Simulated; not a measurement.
Molecular dynamics on a 2×2×1 supercell (16 atoms) of BiB2P (ordering on zincblende), relaxed with r2SCAN. Forces come from PBEsol in a plane-wave code: a Langevin thermostat at fixed volume, 1300 K, steps of 1.5 fs. Classical nuclei, no spin polarisation; a few dozen steps show the first response, not equilibrium. The structure comes from a prototype and may be hypothetical.

```yaml
crystal:
  lattice:
    - [7.0017020996, 0.0, 0.0]
    - [0.0, 7.0017020996, 0.0]
    - [0.0, 0.0, 5.084963968]
  atoms:
    - { symbol: P, position: [0.0, 0.0, 0.0] }
    - { symbol: B, position: [0.0, 0.25, 0.7953522907] }
    - { symbol: Bi, position: [0.25, 0.25, 0.5] }
    - { symbol: B, position: [0.25, 0.0, 0.2046477093] }
    - { symbol: P, position: [0.0, 0.5, 0.0] }
    - { symbol: B, position: [0.0, 0.75, 0.7953522907] }
    - { symbol: Bi, position: [0.25, 0.75, 0.5] }
    - { symbol: B, position: [0.25, 0.5, 0.2046477093] }
    - { symbol: P, position: [0.5, 0.0, 0.0] }
    - { symbol: B, position: [0.5, 0.25, 0.7953522907] }
    - { symbol: Bi, position: [0.75, 0.25, 0.5] }
    - { symbol: B, position: [0.75, 0.0, 0.2046477093] }
    - { symbol: P, position: [0.5, 0.5, 0.0] }
    - { symbol: B, position: [0.5, 0.75, 0.7953522907] }
    - { symbol: Bi, position: [0.75, 0.75, 0.5] }
    - { symbol: B, position: [0.75, 0.5, 0.2046477093] }
kpoints:
  mp_grid: { grid: [2, 2, 4] }
hamiltonian:
  xc: pbesol
scf:
  occupations: { method: fermi_dirac, width: 0.112 }
md:
  ensemble: nvt_langevin
  temperature: 1300
  timestep: 1.5
  n_steps: 20
  initial_velocities: maxwell_boltzmann
  seed: 1027
```

Command: `dft run input.yaml --threads 4 --pin off --max-ram 3686MiB --backend cpu --events-out ev --progress --plain --runs-dir out`. Wall time 77 s on 4 threads of Arm Neoverse V1, on a shared host; peak host memory 0.8 GiB.

```csv
step,t (fs),T (K),free energy F from step 0 (meV/atom),kinetic energy (meV/atom),largest force (eV/Å)
0,0,1219,0.0,157.5,0.20
1,1.5,1203,2.7,155.5,0.71
2,3,1188,11.0,153.5,1.20
3,4.5,1094,24.5,141.5,1.76
4,6,938,41.6,121.3,2.35
5,7.5,848,60.4,109.7,2.93
6,9,652,79.2,84.2,3.47
7,10.5,571,96.3,73.9,3.91
8,12,473,109.9,61.2,4.24
9,13.5,422,118.8,54.5,4.37
10,15,517,121.5,66.8,4.24
11,16.5,538,119.1,69.6,3.96
12,18,625,113.1,80.7,3.59
13,19.5,659,104.0,85.2,3.10
14,21,722,93.6,93.4,2.57
15,22.5,790,84.0,102.2,2.26
16,24,878,75.8,113.5,2.25
17,25.5,944,70.0,122.0,2.24
18,27,940,67.5,121.5,2.20
19,28.5,1029,68.4,133.0,2.14
20,30,1020,72.5,131.9,2.22
```

The temperature starts at 1219 K, is lowest at step 9 (422 K, 13.5 fs) and ends at 1020 K. The thermostat hasn't had time to restore it. The atoms start on their lattice sites with kinetic energy alone, so much of it first passes into potential energy. By the last step the atoms have moved 0.13 Å in the root mean square, the drift of the whole cell taken out, 0.26 Å at most.

Positions (Å) and forces (eV/Å) at step 20:
```
P    0.046   0.143   0.076    -0.329  -0.890   0.212
B    0.017   1.756   4.101    -0.230   0.492  -0.931
Bi   1.794   1.656   2.573    -0.678   0.825   0.042
B    1.739  -0.066   1.131     0.545   0.481  -0.955
P    0.022   3.450  -0.007    -0.211   1.426  -0.031
B    0.020   5.481   4.171     0.005  -1.862  -1.216
Bi   1.784   5.201   2.516    -1.288  -0.554   0.465
B    1.757   3.437   0.924    -0.121  -0.124   1.424
P    3.563  -0.059   0.105    -0.894  -0.658  -0.652
B    3.417   1.541   4.164     1.002   1.628  -0.668
Bi   5.213   1.779   2.532     0.105   0.659   1.463
B    5.278   0.093   1.099     0.220  -0.603  -0.854
P    3.449   3.382  -0.023     1.173   0.714  -0.423
B    3.473   5.264   3.974     0.867  -0.686   1.157
Bi   5.278   5.330   2.505     0.512  -0.457   1.004
B    5.311   3.551   1.024    -0.678  -0.392  -0.038
```
